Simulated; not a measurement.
Method: DFT PBE, scalar-relativistic, plane waves, PAW. Settings: cutoff 420 eV, Γ-centred meshes spaced at most about 0.3 Å⁻¹, and about 0.25 Å⁻¹ or finer for metals (2π included), Gaussian smearing. No spin polarisation in the final relaxations.

All energies are static (0 K, no zero-point motion).

Two forms of BaH₂ were relaxed alike.

1. Space group P6/mmm (No. 191), hexagonal, a = 4.000 Å, c = 3.310 Å. Around Ba lie 12 H at 2.84 Å and 2 Ba at 3.31 Å; H has 3 H at 2.31 Å and 6 Ba at 2.84 Å.

2. Space group P-6m2 (No. 187), hexagonal, a = 4.199 Å, c = 3.967 Å. Ba has 3 H at 2.42 Å and 6 H at 3.13 Å; H on its first site is surrounded by 6 Ba at 3.13 Å and 6 H at 3.13 Å; H on its second site is surrounded by 3 Ba at 2.42 Å and 6 H at 3.13 Å.

**Question.** Which placement of the atoms is lower in energy, and by how much?

**Answer.** Cell 2 is lower, by 86 meV/atom. The two share one framework of sites and differ in which element sits where. Cell 1 has the AlB2 type, space group P6/mmm (No. 191), 15.3 Å³/atom and no gap on its mesh; cell 2 has space group P-6m2 (No. 187), 20.2 Å³/atom and a gap of 2.42 eV. Counting H atoms around Ba (those within 1.25 times the shortest such distance or 1.15 times the sum of covalent radii), cell 1 has Ba 12 and cell 2 has Ba 3. The lower one is the more open, so pressure narrows the difference. Both come from invented guesses. A third cell relaxed alike, in Cm, lies 11 meV/atom below the lower of the two; the P-6m2 cell fell into it when its atoms were moved at random. The part of the Crystallography Open Database at hand lists BaH2 in space group No. 62, which no cell shown has.

Kohn–Sham gaps at this level usually fall short of measured ones. With hydrogen, zero-point motion can shift such differences by 10 meV/atom or more. Cells relaxed within their symmetry can be saddle points; a later kick test found a lower structure for BaH2 P-6m2.

Cost: 3 of the runs behind this (PBE cell relaxation; inputs of 3 atoms) took 9.6 to 63 s of wall time each, on one thread of Arm Neoverse V2. Launch command: `dft run input.yaml --threads 1 --pin off --max-ram 2048MiB --backend cpu --events-out ev --progress --plain --runs-dir out`. The hosts were shared, and the program was a development build.
